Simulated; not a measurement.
Method: DFT PBE, scalar-relativistic, plane waves, PAW. Cutoff 420 eV, Γ-centred meshes of about 0.25 Å⁻¹ or finer for metals and 0.3 Å⁻¹ for insulators (2π included), Gaussian smearing. No spin polarisation.

A search over trial structures of NaAl2O3 gave this relaxed cell.

```xyz
6
Lattice="2.6998 -4.6762 0.0000 2.6998 4.6762 0.0000 -0.0401 0.0000 3.6320" Properties=species:S:1:pos:R:3 pbc="T T T"
Na    3.2514    0.0000    1.1225
Al    3.2317   -3.1174    2.9387
Al    3.2317    3.1174    2.9387
O     2.2699   -1.6659    2.9461
O     2.2699    1.6659    2.9461
O     5.1556    0.0000    2.9232
```

Problem. Does it survive phonon and random-displacement tests?

Solution. As far as tested, yes. The phonons at Γ show no imaginary mode. (Phonon run: 8×8×8 k mesh, Gaussian smearing of 0.10 eV.) After random moves of the atoms it relaxes back. Other q points weren't tested. The optical modes at Γ run from 80 to 854 cm⁻¹. Na has 6 O at 2.62–2.67 Å; around Al lie 3 O at 1.74 Å; O on a site of symmetry 1 is surrounded by 2 Al at 1.74 Å and 2 Na at 2.63–2.66 Å; O on a site of symmetry m is surrounded by 2 Al at 1.74 Å and 2 Na at 2.62–2.67 Å.

An odd number of electrons in the primitive cell allows no gap without spin; a larger cell or a magnetic state could open one. Phonons of metals hang on the k mesh and the smearing.

Wall time of the runs, where recorded: PBE cell relaxation (6 atoms), 2.2 min on one thread; PBE phonon run, 6.7 min on 3 threads. They ran on Arm Neoverse N1. The times give a sense of scale, and aren't a controlled comparison. The hosts were shared with other jobs. The program was a development build.
